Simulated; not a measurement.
Input

```yaml
crystal:
  lattice:
    - [14.0, 0.0, 0.0]
    - [0.0, 14.4, 0.0]
    - [0.0, 0.0, 14.8]
  atoms:
    - { symbol: Re, position: [0.5, 0.5, 0.5], spin: 7.0 }
  symmetry: { detect: false, time_reversal: true }
hamiltonian:
  xc: rpbe
  pseudopotentials:
    kind: paw
    paw:
      Re: "pseudopotentials/Re.paw"
basis:
  ecutwfc: 420
  fft_grid_basis: typed
kpoints:
  mp_grid: { grid: [1, 1, 1], shift: [0, 0, 0] }
magnetization:
  spin_polarized: true
scf:
  occupations: { method: fermi_dirac, width: 0.01 }
```

and its output:

```
Warning: where an SCF of this run starts from atoms to list the orders of its open shells, Re (site 0, from 0) starts with 5.00 μB on its 5d shell, in the place of the 7.00 μB that the deck gives it: its open shells can hold no more by Hund's first rule. To start from spheres of the given moment, type scf.initial_density.shell_occupations: []
Engine: dft, x86_64-unknown-linux-gnu
Pseudopotentials: kind: paw
Pseudopotential: Re, paw, valence charge 15, recommended cutoff 420 eV (normal) 
Functional definition: RPBE
  parameter kappa = 0.804
  parameter beta = 0.06672455060314922
  exchange = rpbe_x(kappa = kappa, mu = beta*pi^2/3)
  correlation = pbe_c(beta = beta)
Crystal: 1 atoms, lattice volume = 2983.680 Å³
Basis set: ecut = 420 eV, 58327 PW (Γ)
Bands: 15, of which v1, the nominal top of the filled ones, is band 8 counted from 1 (7 counted from 0)
Symmetry: 1 space group operations
k-points: 1
Non-local potential: Re, projectors of the file, l = 0: 3, l = 1: 2, l = 2: 2, l = 3: 1
PAW form: soft (Blöchl's): semilocal exchange-correlation on the pseudo side does not see the compensation charge
PAW frozen core: Re, regenerated for the run's functional, and the local potential with it (the file was generated under x = pbe(κ = 0.804, μ = 0.2195149727645171), c = pbe(β = 0.06672455060314922))
PAW one-centre angular grid: Re, 590 points (default); XC on 64 Gauss nodes
Initial density: superposition of atomic densities (neutral atoms: chi_scale 0, normalization atom)
Starting moments: Σ|m| = 7 μB on 1 of 1 site
Initial wavefunctions: pseudopotential atomic-orbital guess
Functional: x = rpbe, c = pbe(β = 0.06672455060314922)
iter 1 solved again at ethr=2.09e-4 eV; its pass at ethr=3.10e-3 eV (dr2=3.14e-2 eV) is discarded
SCF iter   1: F=—  HF=-10873.898671 eV  |F-HF|=—  |Δ(HF+E_count)|=         —  Δρ=9.38e-4 (↑9.38e-4 ↓5.31e-4)  dr2=3.38e-2  dr2_m=1.11e-2  M=5.000 μB ∫|m|=5.028 μB  β_m=0.30  ethr=2.09e-4  ⟨swp⟩=1.0  Hψ=250  notcnv=0
Mixer restart at iter 1: flushing history
spin=Collinear: Resta preconditioning applied to the charge; magnetization (m = ρ↑ − ρ↓) channel mixes plain (no charge-response kernel on spin).
SCF iter   2: F=—  HF=-10873.914065 eV  |F-HF|=—  |Δ(HF+E_count)|=   1.54e-2  Δρ=5.81e-4 (↑5.81e-4 ↓3.57e-4)  dr2=6.03e-3  dr2_m=5.28e-3  M=5.000 μB ∫|m|=5.030 μB  β_m=0.44  ethr=2.09e-4  ⟨swp⟩=3.0  Hψ=51  notcnv=0
SCF iter   3: F=—  HF=-10873.929224 eV  |F-HF|=—  |Δ(HF+E_count)|=   1.52e-2  Δρ=2.26e-4 (↑2.26e-4 ↓1.43e-4)  dr2=2.11e-4  dr2_m=8.80e-4  M=5.000 μB ∫|m|=5.032 μB  β_m=0.65  ethr=4.02e-5  ⟨swp⟩=5.5  Hψ=65  notcnv=0
SCF iter   4: F=—  HF=-10873.931818 eV  |F-HF|=—  |Δ(HF+E_count)|=   2.59e-3  Δρ=1.14e-5 (↑1.14e-5 ↓8.52e-6)  dr2=2.23e-6  dr2_m=2.44e-6  M=5.000 μB ∫|m|=5.034 μB  β_m=0.71  ethr=1.41e-6  ⟨swp⟩=5.5  Hψ=79  notcnv=0
SCF iter   5: F=—  HF=-10873.931826 eV  |F-HF|=—  |Δ(HF+E_count)|=   8.34e-6  Δρ=1.39e-6 (↑1.39e-6 ↓6.77e-7)  dr2=3.65e-8  dr2_m=1.79e-8  M=5.000 μB ∫|m|=5.034 μB  β_m=0.80  ethr=1.49e-8  ⟨swp⟩=2.5  Hψ=52  notcnv=0
SCF iter   6: F=-10873.931826 eV  HF=-10873.931826 eV  |F-HF|=2.55e-9  |Δ(HF+E_count)|=   1.82e-7  Δρ=3.16e-7 (↑3.16e-7 ↓2.28e-7)  dr2=9.24e-9  dr2_m=1.17e-9  M=5.000 μB ∫|m|=5.034 μB  ethr=2.43e-10  ⟨swp⟩=1.0  Hψ=83  notcnv=0
SCF 1 converged in 6 iterations: F = -10873.931826 eV  dr2 = 9.24e-9
iteration 6: the least curvature of the free energy that was read at this close is 0.382 (0.581 in the run's own bands): not negative
SCF converged after 6 iterations
Magnetization: 5.0000 μB (10.0000 up, 5.0000 down)
Absolute magnetization: 5.0345 μB (∫|ρ↑−ρ↓|, with the PAW one-centre terms)
Spin contamination: 0.0170 ħ² per cell (⟨S²⟩ above its minimum at these occupations)
Per-site moments (μB) at R_I (Å): [(5.000059908144199, 5.775)]
Free energy (F): -10873.931826 eV
Harris-Foulkes:  -10873.931826 eV  (|F-HF|=2.55e-9)
Internal energy: -10873.931826 eV  (E = F + TS)
E sigma→0 (E₀):  -10873.931826 eV
Fermi energy:    -3.833130 eV
--- Per-component energies (eV) ---
  E_band       = -488.203013
  E_kinetic    = 527.895743
  E_local      = -3505.456751  (includes V_loc(G=0)·N_el)
  E_nonlocal   = 58.784866
  E_hartree    = 1435.260877
  E_xc         = -396.643336
  E_vxc        = -292.905813  (∫ρ·V_xc dr)
  E_paw        = -8674.735168  (= ΣΔE_a)
  E_vpaw       = -147.042957  (= ΣTr[D̂ρ^β])
  E_aug_tail   = -0.000078  (compensation charges beyond the density's cutoff)
  E_ewald      = -319.019804
  E_core_change = -0.018175  (= ΣΔE_core)
  E_smearing   = -0.000000  (= −TS)
  E_closure    = -0.000000  (closes the sum)
  Σ components = -10873.931826   (vs F -10873.931826, Δ=0.00e0)
--- Band table (eV) ---
  k-point 0 ↑: bands = ["-85.3921", "-47.5531", "-47.5530", "-47.5530", "-6.3591", "-6.2442", "-6.2442", "-6.2442", "-6.2442", "-6.2441", "-1.4027", "-1.4023", "-1.4013", "-0.0739", "0.6580"]
  k-point 0 ↓: bands = ["-83.4034", "-44.8806", "-44.8806", "-44.8806", "-4.5268", "-3.1234", "-3.1234", "-3.1234", "-3.1234", "-3.1233", "-0.7603", "-0.7584", "-0.7555", "-0.0899", "0.5991"]
```

Launched by

```sh
dft run input.yaml --threads 4 --pin off --max-ram 8192MiB --backend cpu --events-out ev --progress --plain --runs-dir out
```

On 4 threads of AMD EPYC 7B13 (Zen 3) (shared host) this took about 12 s of wall time and 40 s of CPU time, with 1.6 GiB at the peak.
